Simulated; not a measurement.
The numbers come from plane-wave PAW DFT: r2SCAN, with U_eff = 6.32 eV on Cu d (all-electron-ortho-atomic projectors), collinear spin, 500 eV, 5×5×2 (shifted by 0.5, 0.5, 0 steps) k points, fermi-dirac occupations (width 0.1 eV). Nothing was relaxed. The cell carries a charge of +1 e on a uniform background.

Computed maps in the lattice plane spanned by a (left to right, 3.92 Å, 12 points from zero) and b (bottom to top, 4.06 Å, 12 points from zero), 89° apart, at height 0.505 along c. The fields are smooth PAW ones with compensation charges, not the true ones near nuclei.

Valence density. Digits on a logarithmic scale: 0 up to 0.03 e/Å³, each further digit a factor of 1.6, 9 from 1.3 e/Å³ up:
```
446665434444
469998543333
599999643333
599999743333
579999644334
457886545554
555665557886
655555579999
755555699999
644445589999
544444469998
444444445665
```

Question: The cell is LaCuSeO. Which atoms lie within 0.2 Å of this plane, and where (fractions of a and b)?

Answer: Cu at (0.27, 0.69), Cu at (0.78, 0.23). The whole cell:
```xyz
8
Lattice="3.9154 0.0324 0.0580 0.0324 4.0594 0.0216 0.1255 0.0467 9.1848" Properties=species:S:1:pos:R:3 pbc="T T T"
Cu    1.1409    2.8507    4.6659
Cu    3.1089    0.9796    4.6125
La    1.1032    0.7287    1.2686
La    2.9865    3.2061    7.9179
Se    1.2513    1.1757    5.9903
Se    2.9993    2.9600    2.9333
O     0.9673    3.2319    8.9544
O     3.0658    1.3544    9.2268
```

The state carries no moments; the state need not be the lowest.

Origin: a strained cell with displaced atoms, so it need not be a known compound. Caveats: the input typed no starting moments; an odd electron count with no moments left, so an order that this cell can't hold may lie lower; the k mesh is coarse if the cell is a metal; atoms or cell far from equilibrium; charged cell with a uniform background.

Cost: the run behind this (8 atoms in its input) took 3.1 min of wall time on one thread (processor not recorded). The program was a development build.
